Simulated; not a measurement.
**Migration: Mg started in the widest void in zincblende GaP, 65 atoms, charge +2**

All numbers below come from DFT, PBEsol, PAW, plane waves.

Command:

```sh
dft run in.yaml --threads 8 --pin off --max-ram 118750MiB --runs-dir r --events-out ev --progress --plain --backend cuda --devices 0, --max-vram 170GiB
```

The input less its lattice and atoms:

```yaml
crystal:
  symmetry: { detect: false }
kpoints:
  mp_grid: { grid: [1, 1, 1], shift: [0.25, 0.25, 0.25] }
hamiltonian:
  xc: pbesol
total_charge: 2
scf:
  occupations: { method: fermi_dirac, width: 0.01 }
neb:
  images: 5
  f_tol: 0.06
  max_iterations: 90
  relax_end_points: true
```

First end, relaxed:

```
Ga P Mg
1.0
    10.87698    0.00000    0.00000
     0.00000   10.87698    0.00000
     0.00000    0.00000   10.87698
Ga P Mg
32 32 1
Direct
  0.99970 0.99958 0.99971
  0.99759 0.99762 0.49785
  0.99765 0.49780 0.99767
  0.00027 0.50139 0.50156
  0.49786 0.99751 0.99769
  0.50152 0.00013 0.50154
  0.50153 0.50140 0.00031
  0.51326 0.51321 0.51337
  0.24843 0.24835 0.99978
  0.23851 0.23838 0.51187
  0.25135 0.75216 0.99776
  0.24884 0.75030 0.50171
  0.75230 0.25125 0.99777
  0.75029 0.24875 0.50171
  0.75030 0.75022 0.00032
  0.75313 0.75306 0.49861
  0.24843 0.99968 0.24848
  0.25137 0.99765 0.75227
  0.23835 0.51177 0.23849
  0.24890 0.50156 0.75036
  0.75222 0.99758 0.25133
  0.75033 0.00017 0.75036
  0.75036 0.50154 0.24894
  0.75313 0.49846 0.75321
  0.99976 0.24835 0.24852
  0.99771 0.25129 0.75229
  0.99768 0.75219 0.25141
  0.00025 0.75024 0.75034
  0.51188 0.23828 0.23843
  0.50165 0.24880 0.75042
  0.50160 0.75023 0.24898
  0.49856 0.75305 0.75323
  0.12426 0.12420 0.12434
  0.11765 0.11759 0.63150
  0.11762 0.63143 0.11770
  0.12473 0.62538 0.62554
  0.63149 0.11752 0.11762
  0.62548 0.12463 0.62556
  0.62550 0.62540 0.12482
  0.63365 0.63359 0.63374
  0.37469 0.37461 0.12525
  0.37521 0.37513 0.62473
  0.37485 0.87458 0.12573
  0.37519 0.87504 0.62446
  0.87473 0.37478 0.12571
  0.87511 0.37506 0.62445
  0.87501 0.87490 0.12458
  0.87546 0.87538 0.62596
  0.37471 0.12512 0.37476
  0.37483 0.12558 0.87474
  0.37517 0.62460 0.37534
  0.37520 0.62428 0.87522
  0.87465 0.12558 0.37486
  0.87500 0.12446 0.87505
  0.87513 0.62430 0.37523
  0.87545 0.62584 0.87547
  0.12522 0.37460 0.37481
  0.12568 0.37476 0.87474
  0.12566 0.87464 0.37487
  0.12458 0.87488 0.87500
  0.62467 0.37513 0.37527
  0.62441 0.37508 0.87519
  0.62440 0.87502 0.37522
  0.62595 0.87536 0.87552
  0.37601 0.37586 0.37581
```

The last end differs by the jump below and was relaxed too.

Atom 65 (Mg) jumps. The converged band:

```tsv
image	path length (Å)	energy (eV)	x of the mover (Å)	y (Å)	z (Å)
0	0.00	0.000	4.090	4.088	4.088
1	0.45	0.175	4.274	4.273	3.901
2	0.90	0.601	4.511	4.510	3.659
3	1.35	0.827	4.761	4.760	3.405
4	1.81	0.567	5.018	5.017	3.143
5	2.27	0.051	5.265	5.264	2.894
6	2.73	-0.139	5.436	5.436	2.719
```

Highest image (3):

```
Ga P Mg
1.0
    10.87698    0.00000    0.00000
     0.00000   10.87698    0.00000
     0.00000    0.00000   10.87698
Ga P Mg
32 32 1
Direct
  0.99858 0.99849 0.99873
  0.00167 0.00158 0.50020
  0.99732 0.49830 0.99754
  0.99931 0.50073 0.50047
  0.49839 0.99723 0.99754
  0.50082 0.99922 0.50047
  0.49973 0.49964 0.99786
  0.51070 0.51062 0.52446
  0.24124 0.24116 0.99495
  0.25265 0.25256 0.49746
  0.25161 0.75398 0.99597
  0.24180 0.75521 0.50888
  0.75406 0.25153 0.99597
  0.75530 0.24171 0.50888
  0.74786 0.74777 0.00297
  0.75485 0.75476 0.49864
  0.24933 0.99865 0.24943
  0.24981 0.00160 0.74810
  0.22709 0.50985 0.24079
  0.24972 0.50048 0.75133
  0.75285 0.99746 0.25097
  0.75080 0.99872 0.75181
  0.75288 0.49997 0.25065
  0.75319 0.49901 0.75343
  0.99874 0.24924 0.24943
  0.00168 0.24973 0.74810
  0.99755 0.75276 0.25097
  0.99881 0.75070 0.75181
  0.50994 0.22699 0.24079
  0.50056 0.24963 0.75133
  0.50007 0.75279 0.25065
  0.49909 0.75310 0.75343
  0.12173 0.12163 0.12624
  0.12790 0.12781 0.62180
  0.11689 0.63398 0.11534
  0.12217 0.62344 0.62815
  0.63407 0.11680 0.11534
  0.62353 0.12207 0.62815
  0.62173 0.62163 0.12851
  0.63576 0.63567 0.63401
  0.36917 0.36908 0.11519
  0.37635 0.37626 0.62624
  0.37482 0.87511 0.12488
  0.37552 0.87582 0.62581
  0.87520 0.37473 0.12488
  0.87591 0.37543 0.62581
  0.87405 0.87396 0.12415
  0.87738 0.87728 0.62584
  0.37601 0.12332 0.37350
  0.37487 0.12406 0.87410
  0.36986 0.63471 0.38045
  0.37503 0.62512 0.87460
  0.87556 0.12412 0.37514
  0.87710 0.12496 0.87279
  0.87568 0.62545 0.37526
  0.87410 0.62601 0.87676
  0.12342 0.37591 0.37350
  0.12414 0.37477 0.87410
  0.12422 0.87546 0.37514
  0.12505 0.87701 0.87279
  0.63480 0.36977 0.38045
  0.62521 0.37494 0.87460
  0.62554 0.87560 0.37526
  0.62610 0.87401 0.87676
  0.43769 0.43759 0.31305
```

(1) What are the barriers forward and back?

Time: 24 s of wall time on one NVIDIA GB200 with 8 processor threads, on a host shared with other runs; peak host memory 2.8 GiB.

Answers

(1) 0.827 eV forward and 0.967 eV back, at the single k point (¼, ¼, ¼) without its symmetry partners and without charge corrections. The two differ because the ends are different sites or relaxed into different distortions; from the lower end the barrier is the larger one. The one k point singles out an axis, so the ends can be distorted along it and jumps that symmetry makes equal can differ. The highest image climbed; that it is a first-order saddle isn't proved.
